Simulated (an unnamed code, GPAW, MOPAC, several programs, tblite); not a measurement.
## CdClI (Janus 2H monolayer) from semi-empirical methods to plane-wave DFT

CdClI (Janus 2H monolayer), relaxed with r2SCAN in the unnamed code, was computed with several methods. In-plane lattice: a = 3.961 Å, b = 3.961 Å, γ = 120.0°; thickness between the outer nuclei 3.47 Å. Cd is surrounded by 3 Cl at 2.75 Å and 3 I at 3.01 Å; Cl is surrounded by 3 Cd at 2.75 Å; I is surrounded by 3 Cd at 3.01 Å. The cell comes from a prototype generator: it can be a known phase or a hypothetical one. Spin polarisation is off.

```cif
data_structure
_symmetry_space_group_name_H-M 'P 1'
_symmetry_Int_Tables_number 1
_cell_length_a 3.9606
_cell_length_b 3.9606
_cell_length_c 30.5274
_cell_angle_alpha 90.000
_cell_angle_beta 90.000
_cell_angle_gamma 120.000
_cell_volume 414.71
loop_
_atom_site_label
_atom_site_type_symbol
_atom_site_fract_x
_atom_site_fract_y
_atom_site_fract_z
_atom_site_occupancy
Cd1 Cd 0.33333 0.66667 0.29954 1
Cl1 Cl 0.66667 0.33333 0.34934 1
I1 I 0.66667 0.33333 0.23557 1
```
The sheet repeats along a and b alone.

Gaps and times are for a single point on this cell. Times are rough, from shared hosts (Arm Neoverse V1), and each method has its own mesh and cell size. PM6 (MOPAC), PM7 (MOPAC), GFN1-xTB (tblite), GFN2-xTB (tblite) treat a cluster of cells at its zone centre, which samples few k points: where these miss a band edge, the gap comes out too large for that reason alone. Gaps from k meshes are read at a limited set of points (mesh, symmetry points, PBE's band edges), so each method's own least gap may be somewhat smaller. xTB and the PM methods were fitted mostly to molecules, and can miss a solid's gap by electronvolts. Minimal bases can be far off for gaps. GLLB-SC's gap includes the derivative discontinuity. d marks a direct gap, i an indirect one (no mark: not told apart).

```tsv
method	kind	gap (eV)	atoms computed	processor time
PM6 (MOPAC)	semi-empirical	3.57	27	-
GFN1-xTB (tblite)	tight binding	2.48	27	-
GFN2-xTB (tblite)	tight binding	3.60	27	-
PM7 (MOPAC)	semi-empirical	6.17	27	-
PBE/single zeta (GPAW)	small basis	1.67 d	3	-
light PBE (260 eV and a coarse mesh)	light plane-wave	1.58 d	3	6.2 s
PBE	semilocal	1.59 d	3	31 s
GLLB-SC (GPAW)	model potential	2.76	3	-
r2SCAN	semilocal	2.01 d	3	77 s
```

Against r2SCAN (2.01 eV) and with closed or daggered gaps left aside, the nearest gap at the points sampled is that of PBE/single zeta (GPAW) (-0.34 eV) and the farthest that of PM7 (MOPAC) (+4.16 eV). r2SCAN is only a yardstick of convenience: semilocal gaps usually lie below measured ones, which GLLB-SC and hybrids aim to mend.

Spin-orbit coupling is left out, which matters wherever the heavy atoms make up the band edges.
